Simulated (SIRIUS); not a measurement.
# Nb2B (P1) in SIRIUS: single point with PBE

Aim: the single point of Nb2B with PBE.

Program: SIRIUS 7.10.0. These are calculated values, not measurements. Logs are shortened: lines on timing, memory, paths and dates and some standing lists are left out, and cuts for length are marked. The log counts tension as positive stress, the text compression.

## Step 1: The cell of the first run

The typed cell holds 3 atoms: a = 4.408 Å, b = 4.408 Å, c = 2.669 Å, α = 90.00°, β = 90.00°, γ = 120.00°.

The cell was built by a generator and needn't be a form met in nature.

## Step 2: Single point, PBE (atoms moved at random, drawn with an rms of 0.05 Å)

File sirius.json:

```json
{
  "control": {
    "processing_unit": "cpu",
    "verbosity": 2,
    "num_bands_to_print": 23,
    "print_forces": true,
    "print_stress": true
  },
  "parameters": {
    "electronic_structure_method": "pseudopotential",
    "xc_functionals": ["XC_GGA_X_PBE", "XC_GGA_C_PBE"],
    "gk_cutoff": 9.1,
    "pw_cutoff": 18.2,
    "ngridk": [7, 7, 10],
    "shiftk": [0, 0, 0],
    "smearing": "fermi_dirac",
    "smearing_width": 0.0018374661,
    "num_bands": 23,
    "num_mag_dims": 0,
    "num_dft_iter": 100,
    "energy_tol": 1e-08,
    "density_tol": 1e-06
  },
  "iterative_solver": {
    "type": "davidson",
    "min_tolerance": 1e-09,
    "tolerance_scale": [0.1, 0.25]
  },
  "mixer": {
    "type": "anderson",
    "beta": 0.7,
    "max_history": 8
  },
  "settings": {
    "tol_ne": 1e-10,
    "pseudo_grid_cutoff": 6.5
  },
  "unit_cell": {
    "lattice_vectors": [
      [8.329156866901, 0.0, 0.0],
      [-4.16457843345, 7.213273590309, 0.0],
      [0.0, 0.0, 5.04282864987]
    ],
    "atom_coordinate_units": "lattice",
    "atom_types": ["Nb", "B"],
    "atom_files": {
      "Nb": "Nb.json",
      "B": "B.json"
    },
    "atoms": {
      "Nb": [
        [0.332673, 0.674928, 0.504637],
        [0.6696, 0.328487, 0.487474]
      ],
      "B": [
        [-0.02701, -0.02037, -0.002215]
      ]
    }
  }
}
```

Potentials or basis: PseudoDojo 0.4.1 PBE standard (scalar relativistic).

The run is started by

```
> upf_to_json Nb.upf
> upf_to_json B.upf
> OMP_NUM_THREADS=1 sirius.scf --input=sirius.json --output=out.json --task=0
```

Standard output:

```text
[info] SIRIUS version : 7.10.0
[info] number of MPI ranks           : 1
[info] MPI grid                      : 1 1
[info] maximum number of OMP threads : 1
[fft] FFT context for density and potential
[fft] =====================================
[fft]   comm size                             : 1
[fft]   plane wave cutoff                     : 18.2
[fft]   grid size                             : 54 54 32   total : 93312
[fft]   grid limits                           : -26 27   -26 27   -15 16
[fft]   number of G-vectors within the cutoff : 15387
[fft]   local number of G-vectors             : 15387
[fft]   number of G-shells                    : 4245
[fft] FFT context for coarse grid
[fft] =====================================
[fft]   comm size                             : 1
[fft]   plane wave cutoff                     : 18.2
[fft]   grid size                             : 54 54 32   total : 93312
[fft]   grid limits                           : -26 27   -26 27   -15 16
[fft]   number of G-vectors within the cutoff : 15387
[fft]   local number of G-vectors             : 15387
[fft]   number of G-shells                    : 4245
[unit cell] lattice vectors
[unit cell]   a1 :       8.3291568669      0.0000000000      0.0000000000
[unit cell]   a2 :      -4.1645784335      7.2132735903      0.0000000000
[unit cell]   a3 :       0.0000000000      0.0000000000      5.0428286499
[unit cell] reciprocal lattice vectors
[unit cell]   b1 :       0.7543603041      0.4355293910     -0.0000000000
[unit cell]   b2 :       0.0000000000      0.8710587819      0.0000000000
[unit cell]   b3 :       0.0000000000     -0.0000000000      1.2459644663
[unit cell] unit cell volume :       302.97560244 [a.u.^3]
[unit cell] 1/sqrt(omega)    :         0.05745081
[unit cell] MT volume        :         0.00000000 ( 0.00%)
[unit cell] IT volume        :       302.97560244 (100.00%)
[unit cell] number of atom types : 2
[unit cell] type id : 0 symbol : Nb mt_radius :  16.790000 num_atoms : 2
[unit cell] type id : 1 symbol :  B mt_radius :  15.330000 num_atoms : 1
[unit cell] total number of atoms : 3
[unit cell] number of symmetry classes : 3
[unit cell] number of PAW atoms : 0
[unit cell] atom id  type id  class id             position                      vector_field
[unit cell] ------------------------------------------------------------------------------------------
[unit cell]      0        0        0      0.33267   0.67493   0.50464      0.00000   0.00000   0.00000
[unit cell]      1        0        1      0.66960   0.32849   0.48747      0.00000   0.00000   0.00000
[unit cell]      2        1        2     -0.02701  -0.02037  -0.00221      0.00000   0.00000   0.00000
[unit cell] atom id         position (Cartesian, a.u.)
[unit cell] ---------------------------------------------
[unit cell]      0      -0.039905    4.868440    2.544798
[unit cell]      1       4.209194    2.369467    2.458248
[unit cell]      2      -0.140138   -0.146934   -0.011170
[unit cell] class id : 0 atom id : 0
[unit cell] class id : 1 atom id : 1
[unit cell] class id : 2 atom id : 2
[unit cell] minimum bond length:     4.715852
[unit cell] total number of pseudo wave-functions: 24
[sym] space group number   : 1
[sym] international symbol : P1
[sym] Hall symbol          : P 1
[sym] space group transformation matrix :
[... 289 lines left out ...]
[diagonalize] ik:    2   -1.413270   -1.399538   -0.563681   -0.552234   -0.509794   -0.503436   -0.497991   -0.494278    0.289980    0.427402    0.483417    0.491662    0.526622    0.575372    0.595155    0.671933    0.681649    0.729470    0.745546    0.749968    0.788463    0.792781    0.840215
[diagonalize] ik:    3   -1.410319   -1.402627   -0.564393   -0.548260   -0.514316   -0.501451   -0.496454   -0.496266    0.303424    0.420093    0.485941    0.504774    0.511014    0.544302    0.593663    0.669187    0.675079    0.717150    0.729715    0.752145    0.794520    0.837941    0.841493
[diagonalize] ik:    4   -1.415617   -1.397024   -0.563279   -0.555446   -0.505466   -0.505011   -0.499870   -0.492650    0.272335    0.453886    0.478405    0.479938    0.543785    0.595034    0.604291    0.675453    0.685360    0.706707    0.757823    0.774051    0.780207    0.794712    0.823073
[diagonalize] ...
[diagonalize] ik:  241   -1.400659   -1.395769   -0.560847   -0.558700   -0.556102   -0.529402   -0.517282   -0.487062    0.363937    0.449795    0.464021    0.481128    0.580968    0.592725    0.607101    0.622022    0.676742    0.723845    0.729758    0.745371    0.765979    0.836696    0.889698
[diagonalize] ik:  242   -1.402355   -1.394018   -0.562464   -0.559817   -0.554412   -0.531215   -0.514844   -0.486695    0.368238    0.440559    0.457362    0.500129    0.584829    0.587821    0.600134    0.621305    0.671174    0.719491    0.726969    0.752190    0.791609    0.818289    0.885063
[diagonalize] ik:  243   -1.403427   -1.392901   -0.563599   -0.559542   -0.553237   -0.534961   -0.510729   -0.487462    0.376252    0.427540    0.464518    0.506548    0.566694    0.575987    0.610380    0.640344    0.653675    0.701260    0.734423    0.747453    0.806547    0.846538    0.895784
[diagonalize] ik:  244   -1.403564   -1.392761   -0.563858   -0.558629   -0.552989   -0.536082   -0.509969   -0.488052    0.375734    0.444835    0.460132    0.487596    0.553830    0.587053    0.625300    0.640224    0.650712    0.682511    0.723922    0.767021    0.798451    0.835115    0.913755
[diagonalize] ik:  245   -1.402732   -1.393636   -0.563165   -0.555988   -0.553738   -0.538946   -0.507845   -0.489886    0.376489    0.448195    0.458141    0.484593    0.553028    0.575367    0.632575    0.637916    0.645935    0.685127    0.734890    0.770060    0.795478    0.840996    0.906967
[find] Charges and magnetic moments
[find] --------------------------------------------------------------------------------
[find] total charge          : 29.000000
[find] Energy
[find] --------------------------------------------------------------------------------
[find] valence_eval_sum               :      -5.59229206
[find] <rho|V^{XC}>                   :     -21.19386350
[find] <rho|E^{XC}>                   :     -27.33589658
[find] <mag|B^{XC}>                   :       0.00000000
[find] <rho|V^{H}>                    :      39.61820312
[find] one-electron contribution      :     -24.01663168 (Ha),     -48.03326336 (Ry)
[find] hartree contribution           :      19.80910156
[find] xc contribution                :     -27.33589658
[find] ewald contribution             :     -95.86362833
[find] PAW contribution               :       0.00000000
[find] smearing (-TS)                 :      -0.00053040
[find] SCF correction                 :       0.00000439
[find] Total energy                   :    -127.40705064 (Ha),    -254.81410127 (Ry)
[find] Free energy (E-TS)             :    -127.40758103 (Ha),    -254.81516206 (Ry)
[find] band gap (eV)                  :       0.00000000
[find] Efermi                         :       0.60319949
[find] iteration : 10, RMS : 1.908349541793e-07, energy difference : -9.997748406931e-09
[find] Hartree energy of density residual : 1.010816502162e-11
[find] bands are converged : true
[find] iterative solver converged : true
[find] converged after 11 SCF iterations!
[find] Charges and magnetic moments
[find] --------------------------------------------------------------------------------
[find] total charge          : 29.000000
[find] Energy
[find] --------------------------------------------------------------------------------
[find] valence_eval_sum               :      -5.59229206
[find] <rho|V^{XC}>                   :     -21.19386350
[find] <rho|E^{XC}>                   :     -27.33589658
[find] <mag|B^{XC}>                   :       0.00000000
[find] <rho|V^{H}>                    :      39.61820312
[find] one-electron contribution      :     -24.01663168 (Ha),     -48.03326336 (Ry)
[find] hartree contribution           :      19.80910156
[find] xc contribution                :     -27.33589658
[find] ewald contribution             :     -95.86362833
[find] PAW contribution               :       0.00000000
[find] smearing (-TS)                 :      -0.00053040
[find] SCF correction                 :       0.00000439
[find] Total energy                   :    -127.40705064 (Ha),    -254.81410127 (Ry)
[find] Free energy (E-TS)             :    -127.40758103 (Ha),    -254.81516206 (Ry)
[find] band gap (eV)                  :       0.00000000
[find] Efermi                         :       0.60319949
[ground_state] === stress tensor components [kbar] ===
[ground_state] === stress_kin ===
[ground_state] -24937.340455  -16.912455    0.003323
[ground_state]   -16.912455-24976.244698    0.649457
[ground_state]     0.003323    0.649457-24678.039686
[ground_state] === stress_har ===
[ground_state] -4633.264816 -589.795236   -3.106375
[ground_state]  -589.795236-5957.281182    4.524613
[ground_state]    -3.106375    4.524613-8645.452151
[ground_state] === stress_ewald ===
[ground_state] 33765.717953-1125.009897   -9.736346
[ground_state] -1125.00989731240.300699   13.860962
[ground_state]    -9.736346   13.86096228084.148578
[ground_state] === stress_vloc ===
[ground_state] 10366.192840 1695.759865   11.826530
[ground_state]  1695.75986514172.817341  -17.516719
[ground_state]    11.826530  -17.51671919776.215736
[ground_state] === stress_xc ===
[ground_state] -5730.661283   -1.662948   -0.017044
[ground_state]    -1.662948-5734.404482    0.033951
[ground_state]    -0.017044    0.033951-5726.693633
[ground_state] === stress_core ===
[ground_state] 12375.830970   -0.407485   -0.008811
[ground_state]    -0.40748512374.764388    0.006350
[ground_state]    -0.008811    0.00635012369.012799
[ground_state] === stress_nonloc ===
[ground_state] -21178.467600   10.435904    0.138819
[ground_state]    10.435904-21153.976813   -0.216780
[ground_state]     0.138819   -0.216780-21186.121100
[ground_state] === stress_us_nl ===
[ground_state] -21178.467600   10.435904    0.138819
[ground_state]    10.435904-21153.976813   -0.216780
[ground_state]     0.138819   -0.216780-21186.121100
[ground_state] === stress_total ===
[ground_state]    28.007609  -27.592252   -0.899905
[ground_state]   -27.592252  -34.024747    1.341833
[ground_state]    -0.899905    1.341833   -6.929457
[ground_state] ==== total Forces in Ha/bohr =====
[ground_state] atom:    0, force:       0.0069213     -0.0083473      0.0023343
[ground_state] atom:    1, force:      -0.0069395      0.0090471     -0.0024673
[ground_state] atom:    2, force:       0.0000248     -0.0006929      0.0001331
[ground_state] ==== ultrasoft contribution from Qij =====
[ground_state] atom:    0, force:       0.0000000      0.0000000      0.0000000
[ground_state] atom:    1, force:       0.0000000      0.0000000      0.0000000
[ground_state] atom:    2, force:       0.0000000      0.0000000      0.0000000
[ground_state] ==== non-local contribution from Beta-projector =====
[ground_state] atom:    0, force:      -0.0028788      0.0065168      0.0059355
[ground_state] atom:    1, force:       0.0039151     -0.0076957     -0.0066654
[ground_state] atom:    2, force:       0.0170801      0.0176874     -0.0007026
[ground_state] ==== contribution from local potential =====
[ground_state] atom:    0, force:      -0.2036285      0.4955440     -0.0656108
[ground_state] atom:    1, force:       0.4079167     -0.2822010      0.0629523
[ground_state] atom:    2, force:      -0.2209300     -0.2284942      0.0039658
[ground_state] ==== contribution from core density =====
[ground_state] atom:    0, force:      -0.0001170     -0.0007583     -0.0003807
[ground_state] atom:    1, force:      -0.0005552      0.0002349      0.0004732
[ground_state] atom:    2, force:      -0.0008009     -0.0008329      0.0000327
[ground_state] ==== Ewald forces from ions =====
[ground_state] atom:    0, force:       0.2135495     -0.5096485      0.0623903
[ground_state] atom:    1, force:      -0.4182257      0.2987009     -0.0592274
[ground_state] atom:    2, force:       0.2046763      0.2109476     -0.0031628
[~DFT_ground_state] local op. applied: 146484
[~DFT_ground_state] evp. work count: 25779
[~DFT_ground_state] number of iterative solver steps: 8886
```

Wall time 6.3 min (1 thread of Arm Neoverse V2, shared host); peak memory 1.9 GiB.

What came out:

```yaml
Free_energy: -3466.9369 eV
Pressure: 0.4 GPa
Largest_force: 0.600 eV/Å
Band_gap_on_the_k_mesh: none (metal or under the smearing width)
```

Forces on the atoms (eV/Å):
```
Nb   0.356 -0.429  0.120
Nb  -0.357  0.465 -0.127
B    0.001 -0.036  0.007
```

Stress tensor (GPa, compression positive):
```
-2.80  2.76  0.09
 2.76  3.40 -0.13
 0.09 -0.13  0.69
```
